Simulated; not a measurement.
Notes on Fe3Si

```
CELL_PARAMETERS angstrom
0.00000 2.73505 2.73505
2.73505 0.00000 2.73505
2.73505 2.73505 0.00000
ATOMIC_POSITIONS crystal
Fe 0.50000 0.50000 0.50000
Fe 0.25000 0.25000 0.25000
Fe 0.75000 0.75000 0.75000
Si 0.00000 0.00000 0.00000
```

Level: r2SCAN, no spin polarisation; 500 eV; 11×11×11 Γ-centred mesh; fermi-dirac occupations (width 0.1 eV); the program, fixed geometry.

(1) Is the cell too large or too small?

(2) Which element gives electrons and which takes them?

(3) What is the formation energy?

(4) What happens at the Fermi level?

(5) What do density and ELF say about some of the short contacts?

Origin: a known structure type with other elements, at an estimated volume, so it need not be a known compound. Caveats: no spin polarisation, so a magnetic state may lie lower.

Results:

(1) The pressure is 1.1 GPa (compression positive), so with the atoms held at these fractions the cell would first expand.

(2) Bader charges in e: Fe -0.20 to +0.19, Si +0.21. In the mean Si gives up most and Fe takes most, against the order of Pauling's electronegativities.

(3) 0.31 eV an atom against the elements' usual phases (free molecules for gases, crystals otherwise, with no correction for O₂ or N₂), so at this geometry it isn't bound against them. Relaxing would lower it.

(4) It is a metal, with about 6.9 states/eV a cell as the mean within 0.25 eV of the Fermi level, mostly Fe d (97 %).

(5) Fe–Fe at 2.37 Å: least valence density 0.42 e/Å³ and ELF 0.27 there. Both are smooth PAW fields, read partly inside the augmentation spheres.

Run time: the run behind this (4 atoms in its input) took 51 s on one thread (processor not recorded). The program was a development build.
